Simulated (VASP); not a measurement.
Ga3BSb2:

```xyz
6
Lattice="4.1236 0.0000 0.0000 -2.0618 3.5711 0.0000 0.0000 0.0000 8.8792" Properties=species:S:1:pos:R:3 pbc="T T T"
Ga    0.0000    0.0000    4.4396
Ga    2.0618    1.1904    0.0000
Ga    2.0618    1.1904    4.4396
B     0.0000    0.0000    0.0000
Sb    0.0000    2.3808    2.1513
Sb    0.0000    2.3808    6.7279
```

The cell was built by a generator and needn't be a form met in nature.

* Program: VASP 6.6.1
* Task: relaxation of cell and atoms
* Functional: PBE
* Potentials or basis: VASP PAW PBE potentials, release 64 (Ga_d, B, Sb)
* Cutoff: 520 eV
* k mesh: 5 × 5 × 2
* Occupations: gaussian, width 0.15 eV
* Spin: no spin polarisation

At the start: pressure -3.0 GPa; volume 21.79 Å³/atom.

Q: Where does the relaxation end?

A: Over 18 steps the energy falls by 35.8 meV/atom and the volume is 20.22 Å³/atom (-7.2 %); space group P-6m2 (No. 187, to 0.05 Å).

Step by step:
| step | energy change (eV) | largest force (eV/Å) | pressure (GPa) | volume (Å³) |
| --- | --- | --- | --- | --- |
| 1 | 0.0000 | 0.2535 | -2.98 | 130.75 |
| 2 | -0.1162 | 0.3111 | 0.05 | 123.22 |
| 3 | -0.1210 | 0.3169 | 1.30 | 121.91 |
| 4 | -0.1200 | 0.3156 | 0.22 | 122.34 |
| 5 | -0.1207 | 0.3166 | 0.73 | 122.08 |
| 6 | -0.1687 | 0.2849 | 0.59 | 121.64 |
| 7 | -0.1955 | 0.2594 | 0.36 | 121.13 |
| 8 | -0.1603 | 0.0264 | 0.73 | 119.91 |
| 9 | -0.2006 | 0.2427 | 0.25 | 120.88 |
| 10 | -0.2013 | 0.2175 | 0.46 | 120.70 |
| 11 | -0.2014 | 0.2261 | 0.46 | 120.75 |
| 12 | -0.2089 | 0.1546 | -0.82 | 122.13 |
| 13 | -0.2087 | 0.1624 | -0.04 | 122.05 |
| 14 | -0.2088 | 0.1579 | -0.21 | 122.10 |
| 15 | -0.2135 | 0.1033 | 0.24 | 121.61 |
| 16 | -0.2141 | 0.0860 | 0.28 | 121.48 |
| 17 | -0.2146 | 0.0500 | 0.62 | 121.21 |
| 18 | -0.2145 | 0.0705 | 0.12 | 121.33 |

Final structure:
```
Ga B Sb
1.0
     4.14000    0.00000    0.00000
    -2.07000    3.58535    0.00000
     0.00000    0.00000    8.17416
Ga B Sb
3 1 2
Direct
  0.00000 0.00000 0.50000
  0.66667 0.33333 0.00000
  0.66667 0.33333 0.50000
  0.00000 0.00000 0.00000
  0.33333 0.66667 0.23016
  0.33333 0.66667 0.76984
```

Timing: the PBE cell relaxation behind this (6 atoms in its input) needed 1.8 min on one MPI rank of Intel Xeon 6975P-C (Granite Rapids). The command was `mpirun -np 1 vasp_std > vasp.out`. The host was shared with other jobs, which can slow a run.
